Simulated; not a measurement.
**Notes on Sr₂NCl**

```xyz
4
Lattice="3.8647 0.0000 0.0000 -1.9323 3.3469 0.0000 0.0000 -2.2313 7.1540" Properties=species:S:1:pos:R:3 pbc="T T T"
Sr    0.0000    0.0000    4.8869
Sr    1.9323    1.1156    2.2671
N     1.9323   -1.1156    3.5770
Cl    0.0000    0.0000    0.0000
```

Method: r2SCAN, no spin polarisation; PAW, plane waves to 500 eV, 8×8×8 Γ-centred mesh, fermi-dirac occupations (width 0.0509 eV), atoms fixed.

**Forces.** The largest is on Sr1 (and as large on other atoms): 0.62 eV/Å, components (0.00, 0.00, 0.62). It makes 120° with the line to a nearest neighbour, N3 at 2.59 Å.
**Stress.** The pressure is 0.6 GPa (compression positive), so with the atoms held at these fractions the cell would first expand.
**Electronic structure.** The gap is 2.39 eV, direct at the points sampled.
**Contacts.** Sr–N at 2.59 Å: least valence density 0.26 e/Å³ and ELF 0.12 there, a closed-shell (ionic or weak) contact. Cl–Sr at 3.18 Å: least valence density 0.10 e/Å³ and ELF 0.04 there, a closed-shell (ionic or weak) contact. Both are smooth PAW fields, read partly inside the augmentation spheres.

Origin: a known structure type with other elements, at an estimated volume, so it need not be a known compound.

Timing: the run behind this (4 atoms in its input) took 26 s of wall time on one thread (processor not recorded). The program was a development build.
